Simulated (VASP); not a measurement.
Results of a VASP single-point calculation on CaS (rocksalt)

POSCAR

```
Ca S
 1.0000000000000000
     0.0000000000000000    2.8479451032394798    2.8479451032394798
     2.8479451032394798    0.0000000000000000    2.8479451032394798
     2.8479451032394798    2.8479451032394798    0.0000000000000000
 Ca  S
   1   1
Cartesian
  0.0000000000000000 -0.0000000000000000 -0.0000000000000000
  2.8479451032394798  2.8479451032394798  2.8479451032394798
```

| Quantity | Value |
| --- | --- |
| gap between bands v and c | 2.14 eV |
| least direct gap | 2.96 eV |

Band v is the last that the valence electrons fill when counted band by band, and c is the next. Levels in eV from the top of v:

```tsv
point	v−1	v	c	c+1
Γ	0.00	0.00	3.88	3.96
X	-0.82	-0.82	2.14	5.46
W	-1.82	-1.60	4.64	4.64
K	-1.92	-1.05	3.48	6.13
L	-1.20	-1.20	5.02	5.88
```

Task: Which of these levels of theory gave these results?
A. r²SCAN
B. PBE0
C. PBEsol
D. LDA
E. HSE06
F. PBE with spin–orbit coupling
G. PBE

Result: D.

The INCAR was:

```
EDIFF = 1E-7
NSW = 0
SIGMA = 0.01
ENCUT = 520
NBANDS = 15
ISMEAR = 0
GGA = CA
NELM = 120
LWAVE = .FALSE.
IBRION = -1
LCHARG = .FALSE.
ISIF = 2
PREC = Accurate
LREAL = .FALSE.
LASPH = .TRUE.
```
